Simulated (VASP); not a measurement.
# CuCl, self-consistent run: which settings are enough?

CuCl, molecule in box, 2 atoms in the cell. RPBE; PAW potentials Cl, Cu (PBE set). VASP 6.6.1. The cell is changed on purpose: last atom moved by 0.04 Å along z.

Wanted: energy within 2 meV/atom.

What the run is for: energy.

POSCAR:
```
CuCl
1.0
   11.0000000000      0.0000000000      0.0000000000
    0.0000000000     10.0000000000      0.0000000000
    0.0000000000      0.0000000000     10.0000000000
Cl Cu
1 1
Direct
    0.5815045500      0.4705900000      0.5478400000
    0.4208590900      0.5336100000      0.4629600000
```

The series start from Plane-wave cutoff (eV): 380; Bands in all (NBANDS): 19; Projection operators (LREAL): Auto, ROPT -0.00025; Use of symmetry (ISYM): defaults; Density mixing: defaults. Each series keeps the choices made before it, and each single choice may use up half of a tolerance.

## Plane-wave cutoff (eV)

| Plane-wave cutoff (eV) | Energy less reference (meV/atom) | SCF iterations |
|---|---|---|
| 300 | 2.0 | 28 |
| 340 | -1.5 | 28 |
| 380 | -0.5 | 27 |
| 440 | 0.8 | 28 |
| 530 | 0.2 | 28 |
| 660 (reference) | 0.0 | 27 |

## Bands in all (NBANDS)

| Bands in all (NBANDS) | Energy less reference (meV/atom) | SCF iterations |
|---|---|---|
| 10 | 0.0 | 28 |
| 11 | 0.0 | 28 |
| 13 | 0.0 | 27 |
| 15 | 0.0 | 26 |
| 19 | 0.0 | 27 |
| 29 (reference) | 0.0 | 28 |

## Projection operators (LREAL)

| Projection operators (LREAL) | Energy less reference (meV/atom) | SCF iterations |
|---|---|---|
| Auto, ROPT -0.005 | -2.6 | 28 |
| Auto, ROPT -0.002 | -3.1 | 27 |
| Auto, ROPT -0.001 | -0.1 | 28 |
| Auto, ROPT -0.0005 | 0.1 | 28 |
| Auto, ROPT -0.00025 | -0.3 | 28 |
| Auto, ROPT -0.0001 | -0.3 | 28 |
| False (reference) | 0.0 | 28 |

## Question

The rows run from the loosest to the tightest. For each series: choose the loosest value from which every tighter one stays within half of the tolerance.

## Answer

- Plane-wave cutoff (eV): 380
- Bands in all (NBANDS): 10
- Projection operators (LREAL): Auto, ROPT -0.001

## All choices together

| Input | Energy less reference (meV/atom) |
|---|---|
| the program's defaults (naive) | 16.9 |
| chosen settings | -0.7 |
| reference settings throughout | 0.0 |

The tolerance is met.

## The input

INCAR:
```
SYSTEM = CuCl
GGA      = RP             ! functional
ISMEAR   = 0              ! smearing method
SIGMA    = 0.03           ! smearing width, eV
LWAVE    = .FALSE.        ! write WAVECAR
LCHARG   = .FALSE.        ! write CHGCAR
ISIF     = 0              ! what is computed and relaxed
PREC     = Accurate       ! precision mode
LASPH    = .TRUE.         ! aspherical terms in the spheres
LREAL    = Auto         
ALGO     = Normal         ! electronic algorithm
EDIFF    = 1E-6           ! SCF threshold, eV
NELM     = 120            ! most SCF steps
GGA_COMPAT= .FALSE.      
ENCUT    = 380            ! plane-wave cutoff, eV
EFERMI   = MIDGAP       
NELMDL   = -8           
NBANDS   = 10             ! bands
ROPT     = -0.001 -0.001 
```

KPOINTS:
```
k-points
0
Gamma
  1 1 1
```

Commands:
```
cat potpaw_PBE.64/Cl/POTCAR potpaw_PBE.64/Cu/POTCAR > POTCAR
mpirun -np 1 vasp_gam > vasp.out
```

The chosen input took VASP 6.6.1 73 s on 1 core (Intel Xeon Platinum 8259CL @ 2.50GHz (Skylake/Cascade Lake)), a shared host.

## An input that fails: mixing far too strong

The electronic loop stops at its limit of 85 steps.

Changes against the starting input:
```
- NELM = 120
+ NELM = 85
+ IMIX = 1
+ AMIX = 1.5
+ BMIX = 0.0001
```
